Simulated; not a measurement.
TlCl (CsCl type), relaxed with r2SCAN: space group Pm-3m (No. 221), cubic; conventional cell a = 3.839 Å, 28.29 Å³ an atom. Tl has 8 Cl at 3.32 Å; Cl has 8 Tl at 3.32 Å. The cell was then strained (x, y and z are the cube axes), with the atoms relaxed again; stress is positive in compression. Calculated for a static, non-magnetic cell.

- Uniaxial -1.37 % along x, other directions held: r2SCAN's stress changes by +0.67 GPa along the strain and +0.27 GPa across it.
- Isotropic -1.31 % on every length: the pressure changes by +1.23 GPa, and the HSE06 gap (X) goes from 2.848 to 2.723 eV.
- Epitaxial strain of +0.91 % in the (001) plane: the free normal strain is -0.73 % and the in-plane stress changes by -0.45 GPa.

(1) Estimate C₁₁, C₁₂ and the bulk modulus from the uniaxial step.

(2) What bulk modulus does the isotropic step give?

(3) Give the volume deformation potential of that gap and its pressure coefficient.

(4) What do the film's normal strain and stress say about the elastic constants?

(5) How much elastic energy does the film store, with 28.29 Å³ an atom?

Results:

(1) With compression positive, C₁₁ ≈ −Δσ∥/ε = (-0.67)/(-0.0137) = 49 GPa and C₁₂ ≈ (-0.27)/(-0.0137) = 20 GPa; B = (C₁₁ + 2C₁₂)/3 = 29 GPa. A one-sided step carries third-order terms: it reads high by some per cent.

(2) Δ ln V = 3 ln(0.9869) = -0.0396, so B ≈ −ΔP/Δ ln V = 31 GPa, against 29 GPa from C₁₁ and C₁₂; one-sided steps of finite size carry third-order terms.

(3) a_V = ΔE_g/Δ ln V = (-0.125)/(-0.0396) = +3.16 eV; dE_g/dP = −a_V/B = -102 meV/GPa, with HSE06's gap and r2SCAN's modulus.

(4) ε⊥/ε∥ = (-0.0073)/(+0.0091) = -0.80, which linear elasticity sets to −2C₁₂/C₁₁ = -0.81 from the uniaxial step. The biaxial modulus is M = −Δσ/ε∥ = 49 GPa (C₁₁ + C₁₂ − 2C₁₂²/C₁₁ = 53 GPa).

(5) u = M ε∥² = −Δσ ε∥ = +0.45 × (+0.0091) = 0.0041 GPa, and 1 GPa Å³ is 6.2415 meV: 0.72 meV an atom. The total energies of the two runs differ by 0.75 meV an atom.

Spin-orbit coupling is left out; in compounds of Pb, Bi, Tl or Hg it can lower a gap by up to about 1 eV, split its edges or invert the bands.

The meshes of the hybrids are coarse, so their gaps aren't converged to the digits shown.

Run times: 9 timed runs behind this (inputs of 2 atoms) took 1.1 to 20 s of wall time each (median 3.5 s), on 2 to 4 threads of Arm Neoverse V1 or Intel Xeon Platinum 8488C (Sapphire Rapids), where recorded. Of these: r2SCAN single point (4 runs), 1.2 to 3.5 s each on 2 to 4 threads; r2SCAN relaxation, 5.4 s on 2 threads; HSE06 single point (2 runs), 11 to 20 s each on 2 to 4 threads. Launch command of the longest: `dft run input.yaml --threads 2 --pin off --max-ram 2211MiB --backend cpu --events-out ev --progress --plain --runs-dir out`. Each time covers all that its run computed. Some hosts were shared, so the times are rough. The program was a development build.
